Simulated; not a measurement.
An input (plane waves, PAW) for ZrH2 (fluorite structure) that has something wrong with it:

```yaml
crystal:
  lattice:
    - [0.0, 1.92340473, 1.92340473]
    - [1.92340473, 0.0, 1.92340473]
    - [1.92340473, 1.92340473, 0.0]
  atoms:
    - { symbol: Zr, position: [0.0, 0.0, 0.0] }
    - { symbol: H, position: [0.25, 0.25, 0.25] }
    - { symbol: H, position: [0.75, 0.75, 0.75] }
basis:
  ecutwfc: 420
  ecutrho_ratio: 4
kpoints:
  mp_grid: { grid: [12, 12, 12] }
hamiltonian:
  xc: pbe
scf:
  occupations: { method: gaussian, width: 0.05 }
  max_iter: 60
output:
  forces: true
  stress: true
```

Launched as:
```sh
dft run input.yaml --threads 2 --pin off --max-ram 2662MiB --backend cpu --events-out ev --progress --plain --runs-dir out
```

What the program printed:

```
SCF iter   1: F=—  HF=-4209.313270 eV  |F-HF|=—  |Δ(HF+E_count)|=         —  Δρ=3.05e-2  dr2=8.81e-2  ethr=1.77e-3  ⟨swp⟩=5.5  Hψ=4625  notcnv=0
SCF iter   2: F=—  HF=-4209.295161 eV  |F-HF|=—  |Δ(HF+E_count)|=   1.81e-2  Δρ=1.20e-2  dr2=9.36e-3  ethr=6.30e-4  ⟨swp⟩=2.6  Hψ=1842  notcnv=0  defer=2
SCF iter   3: F=—  HF=-4209.294994 eV  |F-HF|=—  |Δ(HF+E_count)|=   1.67e-4  Δρ=2.50e-3  dr2=2.28e-4  ethr=6.69e-5  ⟨swp⟩=2.7  Hψ=1481  notcnv=0  defer=2
SCF iter   4: F=—  HF=-4209.295113 eV  |F-HF|=—  |Δ(HF+E_count)|=   1.19e-4  Δρ=3.70e-4  dr2=5.09e-6  ethr=1.63e-6  ⟨swp⟩=2.2  Hψ=1008  notcnv=0  defer=2
SCF iter   5: F=—  HF=-4209.295160 eV  |F-HF|=—  |Δ(HF+E_count)|=   4.72e-5  Δρ=1.75e-5  dr2=7.98e-9  ethr=3.63e-8  ⟨swp⟩=2.8  Hψ=1262  notcnv=0  defer=2
SCF iter   6: F=-4209.295160 eV  HF=-4209.295160 eV  |F-HF|=8.19e-12  |Δ(HF+E_count)|=   9.65e-9  Δρ=1.64e-6  dr2=8.60e-11  ethr=5.70e-11  ⟨swp⟩=1.9  Hψ=2562  notcnv=0
```

```
SCF 1 converged in 6 iterations: F = -4209.295160 eV  dr2 = 8.60e-11
SCF converged after 6 iterations
Free energy (F): -4209.295160 eV
E sigma→0 (E₀):  -4209.294478 eV
Entropy (-TS):   -0.001365 eV (-0.455 meV/atom)
Fermi energy:    25.499803 eV
--- Forces (eV/Å), atoms counted from 1 ---
  atom   1  Zr     0.00000000     0.00000000     0.00000000
  atom   2  H      0.00000000     0.00000000     0.00000000
  atom   3  H      0.00000000     0.00000000     0.00000000
--- Stress (GPa, compression-positive) ---
      324.791679       0.000000       0.000000
        0.000000     324.791679       0.000000
        0.000000       0.000000     324.791679
  P = ⅓ Tr σ = 324.7917 GPa (3247.917 kbar)
```

What is wrong with it?

A lattice far too small. Against the sound input: crystal.lattice: changed (the cap on iterations is only a precaution).

The run converged all the same; its pressure of 325 GPa shows the fault against the sound run's. Its energy lies 2661 meV/atom from the sound one. Run time: 0.61 s on 2 threads of Arm Neoverse V1, on a shared host, peak memory 0.26 GiB. The run before the change (PBE, 420 eV, 12×12×12 mesh) gave:

| run | P (GPa) | gap on the mesh (eV) | cell moment (μB) | largest force component (eV/Å) |
| --- | --- | --- | --- | --- |
| sound | -0.1 | metal | – | 0.000 |
| spoiled | 324.8 | metal | – | 0.000 |

The start was a prototype's sites filled with these elements. The Crystallography Open Database lists the compound in space group I4/mmm, so this is a trial structure.
